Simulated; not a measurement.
**CdSe: a single-point run**

Aim: a sound single-point run of CdSe. The structure is shown as the input types it. The cell is built on a prototype (CsCl type) and needn't be the phase found in nature.

Method: density functional or hybrid calculation with the settings of its input, plane waves (as first typed).

6 further runs of the same task are left out: 1 for a known fault of the program, 5 that didn't finish.

## 1. Starting point

It takes space group Pm-3m (No. 221, cubic). The conventional cell has a = 3.533 Å, b = 3.533 Å, c = 3.533 Å, α = 90.00°, β = 90.00°, γ = 90.00°. Around Cd (site symmetry m-3m) lie 8 Se at 3.06 Å. Se (site symmetry m-3m) has 8 Cd at 3.06 Å as nearest neighbours.

Structure file:

```
CELL_PARAMETERS angstrom
3.53310 0.00000 0.00000
0.00000 3.53310 0.00000
0.00000 0.00000 3.53310
ATOMIC_POSITIONS crystal
Cd 0.00000 0.00000 0.00000
Se 0.50000 0.50000 0.50000
```

## 2. The calculation

The input, input.yaml:

```yaml
crystal:
  lattice:
    - [3.5331017334, 0.0, 0.0]
    - [0.0, 3.5331017334, 0.0]
    - [0.0, 0.0, 3.5331017334]
  atoms:
    - { symbol: Cd, position: [0.0, 0.0, 0.0] }
    - { symbol: Se, position: [0.5, 0.5, 0.5] }
kpoints:
  mp_grid: { grid: [6, 6, 6] }
hamiltonian:
  xc: pbesol
scf:
  occupations: { method: fermi_dirac, width: 0.02 }
  n_extra_bands: 4
  max_iter: 96
output:
  forces: true
  stress: true
  eigenvalues: true
basis:
  ecutrho_ratio: 1
```

Run with:

```sh
$ dft run input.yaml --threads 4 --pin off --max-ram 3686MiB --backend cpu --events-out ev --progress --plain --runs-dir out
```

**Question.** How will this run end, and is anything wrong with its input?

This run ends as converged, with warnings (cutoff below recommended). Its log warns: «basis.ecutrho_ratio = 1 (ecutrho = 420 eV) is below the records' recommended 1680 eV»

In the input, basis.ecutrho_ratio is 1. The density grid can't hold the products of the orbitals.

To check: delete basis.ecutrho_ratio (the default then holds).

Time and hardware: of two timed runs behind this (inputs of 2 atoms), the shorter needed 0.43 s of wall time and the longer 0.51 s, on 4 threads (processor not recorded). Among them: PBEsol single point, 0.43 s. The program was a development build.
